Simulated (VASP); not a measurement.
Here is a VASP 6.6.1 calculation.

Contents of INCAR:

```
PREC = Accurate ; ENCUT = 520
EDIFF = 1E-6 ; ISMEAR = -1
SIGMA = 0.02 ; LREAL = F
LASPH = T ; NELM = 100
ALGO = Fast ; ISIF = 2
LWAVE = F ; LCHARG = F
GGA = PE ; NBANDS = 19
```

KPOINTS

```
Automatic mesh
0
Gamma
  12 12 4
```

The input POSCAR:

```
ZrSe2
1.0
    3.7881123196     -0.0856113384      0.0000000000
   -1.9681977537      3.3234071704      0.0000000000
    0.0000000000      0.0000000000      6.1800627021
Zr Se
1 2
Direct
    0.0000000000      0.0000000000      0.0000000000
    0.3273728454      0.6664269082      0.2537956312
    0.6726271546      0.3335730918      0.7462043688
```

Potentials or basis: VASP PAW PBE potentials, release 64 (Zr_sv, Se).

Run with:

```console
$ cat potpaw_PBE.64/Zr_sv/POTCAR potpaw_PBE.64/Se/POTCAR > POTCAR
$ mpirun -np 1 vasp_std > vasp.out
```

Question: Predict the pressure.

Answer: 1.6 GPa.

Question: Predict the band gap on the k mesh.

Answer: 0.14 eV, indirect (least direct gap 0.80 eV).

Question: Predict the largest force.

Answer: 0.138 eV/Å.

Forces in eV/Å, atoms in the order of the input:
```
Zr   0.000  0.000  0.000
Se  -0.013 -0.003  0.138
Se   0.013  0.003 -0.138
```

A k mesh can miss the band edges.

The PBE single point behind this (3 atoms in its input) took 4.7 min (wall time) on one MPI rank of Intel Xeon Platinum 8559C (Emerald Rapids). The host was shared with other jobs, which can slow a run.
